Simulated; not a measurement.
Runs of the program on CoS. It takes space group P-6m2 (No. 187, hexagonal). The conventional cell has a = 3.456 Å, b = 3.456 Å, c = 3.372 Å, α = 90.00°, β = 90.00°, γ = 120.00°. Co (site symmetry -6m2) is surrounded by 6 S at 2.61 Å. S (site symmetry -6m2) has 6 Co at 2.61 Å as nearest neighbours. Measurements of this composition are mostly on another form, of space group No. 194.

```tsv
level	U	hubbard projectors	double counting	gap on the mesh (eV)	pressure (GPa)	moment (μB)	largest force (eV/Å)
PBE+U	Co d U = 4 eV	ortho-atomic (the default)	fll (the default)	(b)	-6.3	0.00	0.08
PBE+U	Co d U = 3 eV	ortho-atomic (the default)	fll (the default)	none	-7.8	0.00	0.09
PBE+U	Co d U = 8 eV	ortho-atomic (the default)	fll (the default)	0.32	-1.1	0.00	0.12
PBE+U	Co d U = 2 eV	ortho-atomic (the default)	fll (the default)	none	-9.6	0.00	0.17
PBE	-	-	-	none	(a)	0.00	0.03
```

Alike in all rows: task density of states; potentials or basis built-in PAW; spin collinear, antiferromagnetic start; cell another cell of the same crystal, with 4 atoms; k mesh 9 × 9 × 4; cutoff (eV) 420; smearing fermi-dirac 0.05 eV.

Task: Estimate the missing entries.

Result: (a) -15.2; (b) 0.18.

Caveats: the density of states is complete only up to the lowest level of the last band computed; the magnetic or orbital state may not be the lowest (some runs); odd divisions of the mesh miss points on the zone boundary, where band edges often lie, so the gap on the mesh can be too wide (some runs).

A k mesh can miss the band edges.

A gap of «none» marks a metal or a gap under the smearing width.

Not every run made on this cell is shown here.

Time and hardware: 5 timed runs behind this (inputs of 4 atoms) needed 70 s to 4 min of wall time each (median 2.9 min), on 2 threads of various AMD EPYC, Arm Neoverse and Intel Xeon processors. Launch command: `dft run input.yaml --threads 2 --pin off --max-ram 5632MiB --backend cpu --events-out ev --progress --plain --runs-dir out`. The hosts were shared, and the program was a development build.
